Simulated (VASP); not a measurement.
The system is ZrH.

```
CELL_PARAMETERS angstrom
1.68417 0.97235 2.68013
-1.68417 0.97235 2.68013
0.00000 -1.94471 2.68013
ATOMIC_POSITIONS crystal
Zr 0.00000 0.00000 0.00000
H 0.50000 0.50000 0.50000
```

The cell was built by a generator and needn't be a form met in nature.

| Quantity | Value |
| --- | --- |
| Program | VASP 6.6.1 |
| Task | relaxation of cell and atoms |
| Functional | PBE |
| Potentials or basis | VASP PAW PBE potentials, release 64 (Zr_sv, H) |
| Cutoff | 520 eV |
| k mesh | 7 × 7 × 7 |
| Occupations | gaussian, width 0.15 eV |
| Spin | no spin polarisation |

At the start: pressure -8.4 GPa; volume 13.17 Å³/atom.

Question: Where does the relaxation end?

Answer: Over 4 steps the energy falls by 30.9 meV/atom and the volume is 12.10 Å³/atom (-8.1 %); space group R-3m (No. 166, to 0.05 Å).

Step by step:
```
step  energy change (eV)  largest force (eV/Å)  pressure (GPa)  volume (Å³)
   1              0.0000                0.0000           -8.35        26.33
   2             -0.0595                0.0000            1.12        23.80
   3             -0.0616                0.0000            0.66        24.07
   4             -0.0619                0.0000            0.03        24.20
```

Final structure:
```cif
data_structure
_symmetry_space_group_name_H-M 'P 1'
_symmetry_Int_Tables_number 1
_cell_length_a 3.2276
_cell_length_b 3.2276
_cell_length_c 3.2276
_cell_angle_alpha 60.782
_cell_angle_beta 60.782
_cell_angle_gamma 60.782
_cell_volume 24.20
loop_
_atom_site_label
_atom_site_type_symbol
_atom_site_fract_x
_atom_site_fract_y
_atom_site_fract_z
_atom_site_occupancy
Zr1 Zr 0.00000 0.00000 0.00000 1
H1 H 0.50000 0.50000 0.50000 1
```

The PBE cell relaxation behind this (2 atoms in its input) took 18 s of wall time on one MPI rank of Intel Xeon Platinum 8488C (Sapphire Rapids). Command: `mpirun -np 1 vasp_std > vasp.out`. The host was shared with other jobs.
